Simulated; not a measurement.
Consider the hydrogenolysis of a Zn–C bond: `CC[C](=O)[ZnH]` + H₂ → `[ZnH2]` + `CCC=O`.

Computed with an electronic-structure code on PBE0-D4/def2-TZVP structures; ΔE is electronic, products minus reactants. CBS: MP2 limit from def2 TZ/QZ plus the TZ coupled-cluster correction, frozen cores. This one scheme is used for every species. DFT in def2-TZVPP. B3LYP here is the variant with VWN-RPA as its local correlation; programs differ in this. Scalar relativity is left out up to krypton. Each species was taken in one conformer, which may not be the lowest.

Q: Is it downhill or uphill in electronic energy at CCSD(T)/CBS, and by how much? (Estimate.)

A: The calculation gave: Downhill: ΔE = -8.8 kcal/mol.

Q: What do these levels give: B3LYP-D4, ωB97X-V, ωB97M-V, B2PLYP, PBE, r2SCAN, SCS-MP2/def2-TZVPP, CCSD/def2-TZVPP, CCSD(T)/def2-TZVPP, HF/def2-QZVPP, MP2/CBS(def2), CCSD/CBS(def2)? (An estimate is asked.)

A: the program gave: B3LYP-D4 -9.2, ωB97X-V -10.7, ωB97M-V -10.3, B2PLYP -10.3, PBE -8.4, r2SCAN -8.7, SCS-MP2/def2-TZVPP -10.5, CCSD/def2-TZVPP -11.7, CCSD(T)/def2-TZVPP -10.0, HF/def2-QZVPP -17.9, MP2/CBS(def2) -7.7, CCSD/CBS(def2) -10.6 kcal/mol.

Largest T1 diagnostic among the species: 0.016.

From PBE to PBE0 (25 % exact exchange), in def2-TZVPP and without D4, ΔE moves by −2.7 kcal/mol. The D4 term adds +1.9 kcal/mol with B3LYP and +1.0 kcal/mol with PBE0; it sums over pairs of atoms, weighted by their polarisabilities, and B3LYP, whose exchange is more repulsive, gets the larger term.

Wall times of runs on species here (2 to 10 atoms): CCSD(T)/def2-QZVPP single point, 0.15 s on 2 threads; CCSD(T)/def2-TZVPP single point (2 runs), 0.1 to 33 s each on 2 to 4 threads. The processor was Arm Neoverse V2 (where recorded). Some hosts were shared, so the times are rough. The program was a development build.
